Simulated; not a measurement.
**Equation of state of sodium, fcc**

Theory: DFT, PBE, plane waves (420 eV) with PAW, scalar-relativistic.

The cell is scaled uniformly from the relaxed one, with fractional coordinates and shape fixed. Energies are extrapolated to zero smearing, pressures are those at the given smearing. Magnetic state: spin not included.

```csv
V (Å³/atom),E − E₀ (meV/atom),P (GPa)
32.636,15.4,1.25
34.120,6.3,0.76
35.603,1.4,0.35
37.087,0.0,0.01
38.570,1.4,-0.27
40.054,5.3,-0.51
41.537,11.0,-0.70
```

(1) Fit a third-order Birch-Murnaghan equation.

Results:

(1) V₀ = 37.03 Å³/atom, B₀ = 7.7 GPa, B₀′ = 3.7.

Time and hardware: 7 timed runs behind this (PBE equation of state) needed 3.7 to 4.6 s of wall time each (median 4.2 s), on one thread (processor not recorded). The program was a development build.
